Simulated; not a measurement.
## A decomposition energy, worked out: In2GaP3

Level of theory: DFT PBE, scalar-relativistic, plane waves, PAW. Settings: cutoff 420 eV, Γ-centred meshes spaced at most about 0.3 Å⁻¹ (2π included), Gaussian smearing. No spin polarisation.

Energies over the elements count from the elements' standard structures at the same level, with no fitted energy shifts. The references include black phosphorus.

All energies are static (0 K, no zero-point motion). The reference form of P is held partly by dispersion forces, which this level lacks.

A trial structure of In2GaP3 (reached from: In and Ga ordered on zinc blende sites; relaxed: space group P3m1 (No. 156), a = 4.107 Å, c = 10.098 Å) has a formation energy of -0.276 eV/atom. At its composition the lowest mixture among the elements and 7 reference phases computed alike (others may be missing) consists of these:

```tsv
phase	source	ΔE_f (eV/atom)
GaP (F-43m)	Materials Project	-0.432
InP (F-43m)	Materials Project	-0.245
```

Task: Write the balanced decomposition and find its energy per atom, per formula unit and per mole of formula units.

Result: Balancing In, Ga and P gives In2GaP3 → GaP + 2 InP. The left side holds 6 atoms, and the products take 2/6 (GaP) and 4/6 (InP) of them. The mixture therefore lies at 2/6 × (-0.432) + 4/6 × (-0.245) = -0.307 eV/atom. The reaction energy is -0.307 − (-0.276) = -0.031 eV/atom. Times 6 atoms that is -0.186 eV per In2GaP3, and times 96.485 it is -18 kJ per mole of In2GaP3. Decomposition is downhill, so the trial structure is unstable against this mixture.
